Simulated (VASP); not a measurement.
Be3C, 4 atoms in the cell. It takes space group I4/mmm (No. 139, tetragonal). Conventional cell: a = 3.114 Å, b = 3.114 Å, c = 6.825 Å, α = 90.00°, β = 90.00°, γ = 90.00°. Be (site symmetry -4m2) has 8 Be at 2.20 to 2.31 Å and 4 C at 2.31 Å as nearest neighbours. Be (site symmetry 4/mmm) has 4 C at 2.20 Å and 8 Be at 2.31 Å as nearest neighbours. Around C (site symmetry 4/mmm) lie 12 Be at 2.20 to 2.31 Å. The cell was built by a generator and needn't be a form met in nature.

| Quantity | Value |
| --- | --- |
| Program | VASP 6.6.1 |
| Task | relaxation of cell and atoms |
| Functional | SCAN |
| Potentials or basis | VASP PAW PBE potentials, release 64 (Be, C) |
| Cutoff | 600 eV |
| k mesh | 12 × 12 × 12 |
| Occupations | gaussian, width 0.05 eV |
| Spin | no spin polarisation |
| Further INCAR settings | ALGO = Normal; EDIFF = 1e-07; IBRION = 2; EDIFFG = -0.005; NSW = 60; ISIF = 3 |

Potentials or basis: VASP PAW PBE potentials, release 64 (Be, C).

Command:

```bash
$ cat potpaw_PBE.64/Be/POTCAR potpaw_PBE.64/C/POTCAR > POTCAR
$ mpirun -np 1 vasp_std > vasp.out
```

Hardware: 1 thread of AMD EPYC 7R43 64-Core Processor (Zen 3), on a shared host.

Q: Estimate the wall time of this run.

A: It took 34 min on 1 thread of AMD EPYC 7R43 64-Core Processor (Zen 3), with other jobs on the host, peak memory 0.2 GiB. Counts: scf iterations 91, k points 163, ion steps 7.
